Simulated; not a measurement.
## Zr₃TiB₄: start and end of a relaxation

The guess for Zr₃TiB₄ was proposed by analogy with related compounds (P-6m2, No. 187). Its size is a guess.

start:

Space group P-6m2 (No. 187). a = 3.130 Å, b = 3.130 Å, c = 11.800 Å, α = 90.00°, β = 90.00°, γ = 120.00°
```csv
atom,site,symmetry,x,y,z
Zr,1e,-6m2,0.6667,0.3333,0.0000
Zr,2i,3m.,0.6667,0.3333,0.7010
Ti,1b,-6m2,0.0000,0.0000,0.5000
B,2g,3m.,0.0000,0.0000,0.8510
B,2h,3m.,0.3333,0.6667,0.8510
```

These are results of DFT PBE, scalar-relativistic, plane waves, PAW, not measurements. Cutoff 420 eV, Gaussian smearing, Γ-centred meshes. Cell and atoms relax first on a coarse mesh, the cell is then made exact in the group found at 0.06 to 0.08 Å, and last on a converged mesh; the steps can't lower the symmetry of their start. No spin polarisation.

end:

Space group P-6m2 (No. 187). a = 3.163 Å, b = 3.163 Å, c = 12.060 Å, α = 90.00°, β = 90.00°, γ = 120.00°
```
atom  site  symmetry       x       y       z
  Zr    1e      -6m2  0.6667  0.3333  0.0000
  Zr    2i       3m. 0.6667  0.3333  0.7072
  Ti    1b      -6m2  0.0000  0.0000  0.5000
   B    2g       3m. 0.0000  0.0000  0.8521
   B    2h       3m. 0.3333  0.6667  0.8519
```

The symmetry stays P-6m2 (No. 187). The volume per atom grows by 4.4 %, from 12.5 to 13.1 Å³. The shortest distance goes from 1.81 Å (B–B) to 1.83 Å (B–B).

For Zr₃TiB₄, the volume per atom is 13.06 Å³ and the density is 5.80 g/cm³. The energy over the elements is −0.72 eV/atom and the gap on the 12×12×4 mesh of the 8-atom cell is 0 eV (a metal).

Energies over the elements count from the elements' standard structures at the same level, with no fitted energy shifts.

The last run used Gaussian smearing of 0.10 eV. A later test with randomly moved atoms came back to the same energy, though modes that don't fit the test's cell weren't probed. Another cell of the same search, in P-6m2, lies 21 meV/atom lower, so this cell isn't the stable form at this level.

Wall time of the runs with 8 atoms in the input, where recorded: PBE single point, 17 s; PBE cell relaxation (3 runs), 14 to 77 s each. They ran on one thread of Intel Xeon Platinum 8488C (Sapphire Rapids). Launch command: `dft run input.yaml --threads 1 --pin off --max-ram 2560MiB --backend cpu --events-out ev --progress --plain --runs-dir out`. Each time covers all that its run computed. The hosts were shared, so the times are rough. The program was a development build.
